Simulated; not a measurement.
Ge₅P₆O₂₅ — XPS core lines

Cell: a COD entry, ions relaxed with PBE at fixed cell; a hole's nearest image is 8.0 Å away.

Space group R-3:H (No. 148); a = 7.9940, c = 24.8700 Å, γ = 120.00°.

```
site  Wyckoff  site symmetry       x       y       z
 Ge1       6c             3.  0.0000  0.0000  0.8248
 Ge3       3a            -3.  0.0000  0.0000  0.0000
 Ge4       6c             3.  0.0000  0.0000  0.5690
  P6      18f              1  0.6014  0.9593  0.5762
 O12      18f              1  0.8185  0.0409  0.5955
 O18      18f              1  0.9075  0.7864  0.2196
 O24      18f              1  0.8075  0.5590  0.2929
 O30       3b            -3.  0.0000  0.0000  0.5000
 O31      18f              1  0.5603  0.7985  0.5348
```

One atom of each set is listed; the run and its k-mesh use a cell of 36 atoms with edges of 9.49, 9.49, 9.49 Å.

Method: Kohn–Sham DFT, PBE, plane waves and PAW, scalar-relativistic, 420 eV cutoff, Γ-centred 3×3×3 k-points, fixed occupations.

Each value is a total-energy difference between the cell with one core hole and the ground state (ΔSCF), counted from the top of the valence band. The cell with the hole is spin-polarised, as the shell with the hole is left with one unpaired spin. The periodic images are corrected with the calculated ε∞ = 2.85, 2.85, 2.73.

Ground-state potentials at the Ge nuclei, against atom 3:

| atom | first shell | ΔV (V) |
| --- | --- | --- |
| 4 | 4 O at 1.72–1.77 Å | 0.55 |
| 1 | 6 O at 1.85–1.91 Å | 0.15 |
| 3 | 6 O at 1.87 Å | 0.00 |

Task: The potential gives the initial-state shift. What are the full Ge 3d shifts against atom 3, with the screening of the hole?

Result: atom 1: 0.11 eV (final-state part -0.04 eV); atom 4: 0.94 eV (final-state part 0.39 eV).

The program doubts some values: the hole's higher moments are large; the potential far from the hole hasn't levelled off. Shifts between sites are good to a few tenths of an eV; absolute PBE values can be off by an eV or more. Multiplets, satellites and widths aren't calculated.

Run time: the run behind this (36 atoms in its input) took 5.3 min on 4 threads of Arm Neoverse V1. Launch command: `dft run input.yaml --threads 4 --pin off --max-ram 8192MiB --backend cpu --events-out ev --progress --plain --runs-dir out`. The host was shared with other jobs. The program was a development build.
